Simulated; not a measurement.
Level of theory: DFT PBE, scalar-relativistic, plane waves, PAW. Settings: cutoff 420 eV, Γ-centred meshes spaced at most about 0.3 Å⁻¹, and about 0.25 Å⁻¹ or finer for metals (2π included), Gaussian smearing. Cells run with spin keep no moment; the others have no spin polarisation.

Each guess is relaxed in cell and atoms at zero pressure, on a coarse mesh first where it starts far from rest and then on a converged one. The steps can't lower the symmetry of the start, but it can rise. Energies are static (0 K, no zero-point motion).

Two unrelaxed guesses for InWS3:

A.

```
In W S
1.0
     7.00738    0.00000    0.00000
    -3.50369    6.06857    0.00000
     0.00000    0.00000    6.14719
In W S
2 2 6
Direct
  0.33333 0.66667 0.75000
  0.66667 0.33333 0.25000
  0.00000 0.00000 0.00000
  0.00000 0.00000 0.50000
  0.15810 0.84190 0.25000
  0.84190 0.68381 0.75000
  0.31619 0.15810 0.75000
  0.84190 0.15810 0.75000
  0.68381 0.84190 0.25000
  0.15810 0.31619 0.25000
```

B.

```
In W S
1.0
     4.98572    0.00000    0.00000
     0.00000    4.98572    0.00000
     0.00000    0.00000    4.98572
In W S
1 1 3
Direct
  0.50000 0.50000 0.50000
  0.00000 0.00000 0.00000
  0.50000 0.00000 0.00000
  0.00000 0.50000 0.00000
  0.00000 0.00000 0.50000
```

Question: Which guess leads to the lower structure, and by how much?

Answer: A ends lower, by 130 meV/atom. A: P6_3/mmc at 26.1 Å³/atom → P6_3/mmc (hexagonal perovskite (2H) type) at 23.1 Å³/atom; B: Pm-3m at 24.8 Å³/atom → Pm-3m (cubic perovskite type) at 21.6 Å³/atom. Counting S atoms around In and W (those within 1.25 times the shortest such distance or 1.15 times the sum of covalent radii, 1.27 where that leaves under three; the shortest distance is added where it exceeds 1.18 times the sum of covalent radii), the end of A and the end of B both have In 12 from 3.4 Å, W 6. End of A. Conventional cell: a = 6.910 Å, c = 5.590 Å. In is surrounded by 12 S at 3.44–3.45 Å; W has 6 S at 2.43 Å and 2 W at 2.80 Å; S has 2 W at 2.43 Å, 8 S at 3.43–3.48 Å and 4 In at 3.44–3.45 Å. End of B. Conventional cell: a = 4.759 Å. In is surrounded by 12 S at 3.37 Å; around W lie 6 S at 2.38 Å; S is surrounded by 2 W at 2.38 Å, 4 In at 3.37 Å and 8 S at 3.37 Å.

Ends held by symmetry can be saddle points. These runs have no spin–orbit coupling, which can matter for W.
